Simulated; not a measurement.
## Eigenvalues along a path: CdI2 (1H layer)

```xyz
3
Lattice="4.2209 0.0000 0.0000 -2.1104 3.6554 0.0000 0.0000 0.0000 19.7348" Properties=species:S:1:pos:R:3 pbc="T T T"
Cd    0.0000    0.0000    9.8674
I     0.0000    2.4369   11.7348
I     0.0000    2.4369    8.0000
```

The layer was relaxed from a prototype, whose stability wasn't tested.

All numbers are PBEsol results (scalar-relativistic) from the program, with a Γ-centred 10×10×1 k mesh, Fermi–Dirac smearing of 0.03 eV, no spin polarisation. Methods: LAPW: all electrons, basis error target 1 meV/atom.

This run: both vectors of the relaxed plane scaled by 1.03.

Spin–orbit coupling is left out, which matters for the heavy atoms.

Path points, in fractions of the reciprocal vectors: Γ (0.000, 0.000, 0.000), M (0.500, 0.000, 0.000), K (0.333, 0.333, 0.000). Levels in eV from the valence-band top; bands 23 to 40, counted from the lowest band of the run. The gap is 1.91 eV.

```
# k(1/Å) point b23 b24 b25 b26 b27 b28 b29 b30 b31 b32 b33 b34 b35 b36 b37 b38 b39 b40
0.000 Γ -12.03 -11.57 -7.68 -7.68 -7.63 -7.61 -7.61 -3.68 -0.96 -0.35 -0.35 0.00 0.00 1.99 4.77 5.78 6.18 6.22
0.215 - -11.97 -11.53 -7.69 -7.66 -7.62 -7.61 -7.60 -3.63 -0.99 -0.91 -0.50 -0.47 -0.06 2.43 5.32 5.48 6.01 6.34
0.430 - -11.82 -11.43 -7.68 -7.64 -7.62 -7.57 -7.56 -3.56 -1.93 -1.51 -0.83 -0.58 -0.21 2.61 4.75 5.91 6.29 6.62
0.645 - -11.65 -11.33 -7.66 -7.65 -7.57 -7.53 -7.52 -3.73 -2.35 -2.25 -1.12 -0.34 -0.34 2.17 4.30 5.58 6.56 6.94
0.859 M -11.58 -11.28 -7.66 -7.65 -7.55 -7.52 -7.50 -3.90 -2.53 -2.36 -1.23 -0.40 -0.22 1.91 4.14 5.37 6.49 7.17
0.983 - -11.57 -11.28 -7.67 -7.64 -7.55 -7.52 -7.48 -3.87 -2.49 -2.35 -1.43 -0.55 -0.21 2.02 4.25 5.62 6.30 7.24
1.108 - -11.55 -11.26 -7.69 -7.62 -7.56 -7.52 -7.46 -3.77 -2.38 -2.33 -1.84 -0.90 -0.18 2.24 4.38 6.22 6.24 7.48
1.232 - -11.53 -11.25 -7.71 -7.60 -7.56 -7.53 -7.44 -3.65 -2.44 -2.24 -2.10 -1.26 -0.15 2.40 4.23 6.73 6.81 7.94
1.356 K -11.52 -11.24 -7.72 -7.59 -7.54 -7.54 -7.43 -3.58 -2.58 -2.17 -2.12 -1.42 -0.14 2.45 4.13 7.04 7.10 7.98
1.604 - -11.58 -11.28 -7.69 -7.61 -7.58 -7.52 -7.47 -3.65 -2.18 -2.18 -2.07 -1.02 -0.23 2.47 4.50 6.29 6.71 7.52
1.852 - -11.76 -11.39 -7.66 -7.65 -7.62 -7.55 -7.54 -3.55 -2.02 -1.67 -1.23 -0.56 -0.39 2.71 5.08 5.64 6.45 6.72
2.100 - -11.95 -11.51 -7.68 -7.66 -7.62 -7.61 -7.60 -3.61 -1.13 -0.91 -0.57 -0.56 -0.10 2.52 5.41 5.48 6.03 6.34
2.348 Γ -12.03 -11.57 -7.68 -7.68 -7.63 -7.61 -7.61 -3.68 -0.96 -0.35 -0.35 0.00 0.00 1.99 4.77 5.78 6.18 6.22
```

Run time: the run behind this (3 atoms in its input) took 51 s of wall time on 2 threads of Intel Xeon Platinum 8488C (Sapphire Rapids), with a peak memory of 0.5 GiB. Command: `dft run input.yaml --threads 2 --pin off --max-ram 4096MiB --backend cpu --events-out ev --progress --plain --runs-dir out`. The host was shared, so the time is rough. The program was a development build.
